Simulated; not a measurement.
Level of theory: DFT PBE, scalar-relativistic, plane waves, PAW. Settings: cutoff 420 eV, Γ-centred meshes spaced at most about 0.3 Å⁻¹, and about 0.25 Å⁻¹ or finer for metals (2π included), Gaussian smearing. No spin polarisation.

Temperature and zero-point effects are left out.

Problem. Which of these relaxed structures of ScTi2O2 is the lowest in energy?
A.

```
CELL_PARAMETERS angstrom
-1.55970 2.04529 4.80953
1.55970 -2.04529 4.80953
1.55970 2.04529 -4.80953
ATOMIC_POSITIONS crystal
Sc 0.00000 0.00000 0.00000
Ti 0.31596 0.31596 0.00000
Ti 0.68404 0.68404 0.00000
O 0.16010 0.66011 0.50000
O 0.83989 0.33990 0.50000
```

B.

```
CELL_PARAMETERS angstrom
3.02491 0.00000 0.00000
-1.51245 2.61965 0.00000
0.00000 0.00000 15.03286
ATOMIC_POSITIONS crystal
Sc 0.33333 0.66667 0.25000
Sc 0.66667 0.33333 0.75000
Ti 0.66667 0.33333 0.07500
Ti 0.66667 0.33333 0.42500
Ti 0.33333 0.66667 0.92500
Ti 0.33333 0.66667 0.57500
O 0.00000 0.00000 0.15864
O 0.00000 0.00000 0.34136
O 0.00000 0.00000 0.65864
O 0.00000 0.00000 0.84136
```

C.

```
CELL_PARAMETERS angstrom
3.02448 0.00000 0.00000
-1.51224 2.61927 0.00000
0.00000 0.00000 7.54918
ATOMIC_POSITIONS crystal
Sc 0.00000 0.00000 0.00000
Ti 0.33333 0.66667 0.34618
Ti 0.66667 0.33333 0.65382
O 0.33333 0.66667 0.83113
O 0.66667 0.33333 0.16887
```

Solution. B. The next of these, C, lies 48 meV/atom higher. Forms: B P6_3/mmc; C P-3m1; A Immm. Counting O atoms around Sc and Ti (those within 1.25 times the shortest such distance or 1.15 times the sum of covalent radii, 1.27 where that leaves under three): B has Sc 6, Ti 3; C has Sc 6, Ti 3; A has Sc 4, Ti 4. All come from invented guesses. The lowest form computed isn't among them: it has space group R-3m (No. 166), 11.9 Å³/atom and lies 6 meV/atom below the best shown.

For metals, differences of a few meV/atom aren't resolved. In P-3m1, Immm an odd number of electrons in the primitive cell allows no gap without spin; a larger cell or a magnetic state could open one. A magnetic state wasn't ruled out in cells without spin, among them P6_3/mmc, P-3m1, Immm. Cells relaxed within their symmetry can be saddle points. Some candidate types were left out of the draw beforehand, so a known form may be missing.
